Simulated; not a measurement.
Notes on TaF$_{3}$

```
CELL_PARAMETERS angstrom
3.88153 -0.03263 0.00636
-0.03263 3.86063 0.00111
0.00636 0.00111 3.97787
ATOMIC_POSITIONS crystal
Ta 0.98899 0.01029 0.00029
F 0.50012 0.00502 0.01124
F 0.99801 0.50970 0.95793
F 0.01718 0.00815 0.50155
```

Single point with PBE, no spin polarisation. Cutoff 420 eV, PAW datasets, 5×5×5 (shifted by 0.5, 0, 0.5 steps) k mesh, fermi-dirac filling (width 0.0368 eV).

- Formation energy: -2.17 eV an atom against the elements' usual phases (free molecules for gases, crystals otherwise, with no correction for O₂ or N₂), so it is bound against them; other compounds may still compete. Relaxing would lower it.
- Charges: Bader charges in e: Ta +2.27, F -0.76. In the mean Ta gives up most and F takes most.
- Forces: The largest is on Ta1: 1.95 eV/Å, components (1.93, -0.20, -0.23). It makes 172° with the line to a nearest neighbour, F2 at 1.90 Å, pointing away from it.
- Contacts: Ta–F at 1.90 Å: least valence density 0.87 e/Å³ and ELF 0.14 there. These are pseudo-fields; inside the PAW spheres they differ from the all-electron ones.
- Stress: The pressure is 24.7 GPa (compression positive), so with the atoms held at these fractions the cell would first expand; the forces are large, so a full relaxation may end otherwise. The principal stresses 17.8, 27.5, 28.8 GPa differ, so its shape would change too.
- At the Fermi level: It is a metal, with about 3 states/eV a cell as the mean within 0.25 eV of the Fermi level, mostly Ta d (85 %).

Origin: a known structure type with other elements, at an estimated volume, so it need not be a known compound. Caveats: many states at the Fermi level without spin polarisation, so a magnetic state may lie lower; the k mesh is coarse if the cell is a metal; atoms or cell far from equilibrium.

Time and hardware: the run behind this (4 atoms in its input) took 61 s of wall time on one thread (processor not recorded). The program was a development build.
